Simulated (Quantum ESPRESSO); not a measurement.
The system is CuO.

```
CELL_PARAMETERS angstrom
2.55255 0.00000 0.00000
0.00000 2.55255 0.00000
0.00000 0.00000 2.55255
ATOMIC_POSITIONS crystal
Cu 0.00000 0.00000 0.00000
O 0.50000 0.50000 0.50000
```

Measurements of this composition are mostly on another form, of space group No. 15.

* Program: Quantum ESPRESSO 7.5
* Task: phonons
* Functional: PBE
* Dispersion: D2
* Potentials or basis: SSSP 1.3 efficiency PBE
* Cutoff: 748 eV
* Density cutoff: 5987 eV
* k mesh: 10 × 10 × 10
* Occupations: cold, width 0.2 eV
* Spin: no spin polarisation
* Mixing beta: 0.5
* Most SCF iterations: 120
* SCF threshold: 4e-10 Ry

The cell and the atoms were relaxed first, to 8.83 Å³/atom (a = 2.604 Å, b = 2.604 Å, c = 2.604 Å, α = 90.00°, β = 90.00°, γ = 90.00°), and the response was taken there.

Question: Which optical modes does the crystal have at the zone centre, and which show in infrared and Raman spectra?

Answer: The optical modes are T1u. Infrared active: T1u. None is Raman active.

Optical modes at Γ, degenerate ones joined:
```csv
cm⁻¹,components,symmetry,active in
162,3,T1u,IR
```

Caveat: the mesh is thin for the phonons of a metal; an odd number of electrons without spin polarisation forces a metal; a magnetic or distorted state may lie lower; the run has no spin polarisation; pairwise dispersion overbinds metals, which lowers pressure and volume.

A run of the PBE+D2 phonon calculation behind this took 4.5 min of wall time on one thread of Arm Neoverse V1. The host was shared, so the time is rough.
